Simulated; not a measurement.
Input and command of a calculation (plane waves; scalar-relativistic PAW potentials unless the input names others):

```yaml
crystal:
  lattice:
    - [1.3694376813, -5.7162047668, 0.0]
    - [1.3694376813, 5.7162047668, 0.0]
    - [0.0, 0.0, 2.7469279364]
  atoms:
    - { symbol: Al, position: [0.8380757232, 0.1619242768, 0.75] }
    - { symbol: Al, position: [0.1619242768, 0.8380757232, 0.25] }
    - { symbol: "N", position: [0.6553965132, 0.3446034868, 0.75] }
    - { symbol: "N", position: [0.3446034868, 0.6553965132, 0.25] }
basis:
  ecutwfc: 500
kpoints:
  mp_grid: { grid: [8, 7, 9] }
hamiltonian:
  xc: r2scan
scf:
  occupations: { method: gaussian, width: 0.02 }
  max_iter: 60
output:
  forces: true
  eigenvalues: true
  stress: true
```

```bash
dft run input.yaml --threads 1 --pin off --max-ram 3072MiB --backend cpu --events-out ev --progress --plain --runs-dir out
```

Abridged log:
```
Warning: crystal.symmetry: narrowed to the stabiliser of the k-point mesh — unitary ops 8 → 4; excluded 4 operations that carry a point of the 8×7×9 mesh (shift [0, 0, 0]) off the mesh (the run samples exactly the mesh kpoints.mp_grid names, as under crystal.symmetry.detect: false, and its converged state has the mesh's symmetry, not the crystal's; ε∞, the Born charges and the force constants of a linear response (`dielectric:` by the response, `phonons.method: dfpt`) are averaged over those of the crystal's operations that the state keeps within a tolerance, where `mesh_tensors`, `unaveraged_ ...
Basis set: ecut = 500 eV, 1051 PW (Γ), FFT grids on a1+a2, a2, a3, exchange–correlation on 80×180×96 points (64 copies of the dense FFT grid, shifted against one another)
Bands: 12, of which v1, the nominal top of the filled ones, is band 8 counted from 1 (7 counted from 0)
Symmetry: 4 space group operations
k-points: 145 of 504
SCF iter   1: F=—  HF=-1854.867078 eV  |F-HF|=—  |Δ(HF+E_count)|=         —  Δρ=7.85e-3  dr2=2.90e-2  dr2_τ=3.25e-1  ethr=1.77e-3  ⟨swp⟩=6.3  Hψ=12650  notcnv=0
SCF iter   2: F=—  HF=-1855.066461 eV  |F-HF|=—  |Δ(HF+E_count)|=   1.99e-1  Δρ=5.08e-3  dr2=5.75e-3  dr2_τ=5.15e-4  ethr=1.81e-4  ⟨swp⟩=3.0  Hψ=5003  notcnv=0
SCF iter   3: F=—  HF=-1855.067694 eV  |F-HF|=—  |Δ(HF+E_count)|=   1.23e-3  Δρ=1.74e-3  dr2=1.08e-3  dr2_τ=6.88e-5  ethr=3.59e-5  ⟨swp⟩=3.0  Hψ=3433  notcnv=0
SCF iter   4: F=—  HF=-1855.067775 eV  |F-HF|=—  |Δ(HF+E_count)|=   8.17e-5  Δρ=3.37e-4  dr2=1.92e-4  dr2_τ=7.48e-6  ethr=6.78e-6  ⟨swp⟩=2.3  Hψ=3250  notcnv=0
SCF iter   5: F=—  HF=-1855.067723 eV  |F-HF|=—  |Δ(HF+E_count)|=   5.27e-5  Δρ=9.87e-5  dr2=2.51e-6  dr2_τ=2.20e-7  ethr=1.20e-6  ⟨swp⟩=2.0  Hψ=2438  notcnv=0
SCF iter   6: F=—  HF=-1855.067724 eV  |F-HF|=—  |Δ(HF+E_count)|=   1.25e-6  Δρ=5.65e-5  dr2=1.53e-6  dr2_τ=9.20e-8  ethr=1.57e-8  ⟨swp⟩=2.0  Hψ=2898  notcnv=0
SCF iter   7: F=—  HF=-1855.067724 eV  |F-HF|=—  |Δ(HF+E_count)|=   2.39e-7  Δρ=2.37e-5  dr2=2.64e-7  dr2_τ=4.36e-9  ethr=9.58e-9  ⟨swp⟩=2.1  Hψ=2872  notcnv=0
SCF iter   8: F=-1855.067724 eV  HF=-1855.067724 eV  |F-HF|=3.08e-9  |Δ(HF+E_count)|=   4.14e-8  Δρ=3.91e-6  dr2=7.43e-9  dr2_τ=1.08e-10  ethr=6.25e-10  ⟨swp⟩=5.6  Hψ=7758  notcnv=0
SCF 1 converged in 8 iterations: F = -1855.067724 eV  dr2 = 7.43e-9
SCF converged after 8 iterations
Free energy (F): -1855.067724 eV
Harris-Foulkes:  -1855.067724 eV  (|F-HF|=3.08e-9)
Internal energy: -1855.067724 eV  (E = F + TS)
E sigma→0 (E₀):  -1855.067724 eV
Fermi energy:    8.683402 eV
--- Forces (eV/Å), atoms counted from 1 ---
  atom   1  Al    -0.00000195    -0.00124241     0.00000000
  atom   2  Al     0.00000195     0.00124241     0.00000000
  atom   3  N     -0.00004555    -0.00056095     0.00000000
  atom   4  N      0.00004555     0.00056095     0.00000000
--- Stress (GPa, compression-positive) ---
        0.025110      -0.001015       0.000000
       -0.001015       0.013763       0.000000
        0.000000       0.000000       0.007777
  P = ⅓ Tr σ = 0.0155 GPa (0.155 kbar)
```

One setting here is unusual or wrong in general: a mesh that breaks the symmetry (kpoints.mp_grid.grid: [8, 8, 8] → [8, 7, 9]). For this cell it did little harm to the result: the run converged in 8 SCF iterations with an energy at zero smearing 0.09 meV/atom below the reference's, pressure 0.02 GPa, largest force 0.001 eV/Å, gap on the mesh 3.38 eV. The program drops the symmetry operations that the mesh breaks, which leaves more k-points to solve, 145 here. A reference run on usual settings, whose relaxation ended at this geometry, converged, and the end of its own relaxation has pressure 0.01 GPa, largest force 0.001 eV/Å, gap on the mesh 3.38 eV.

It took 10 s on 1 thread of Arm Neoverse V2 (shared host), peak memory 0.43 GiB.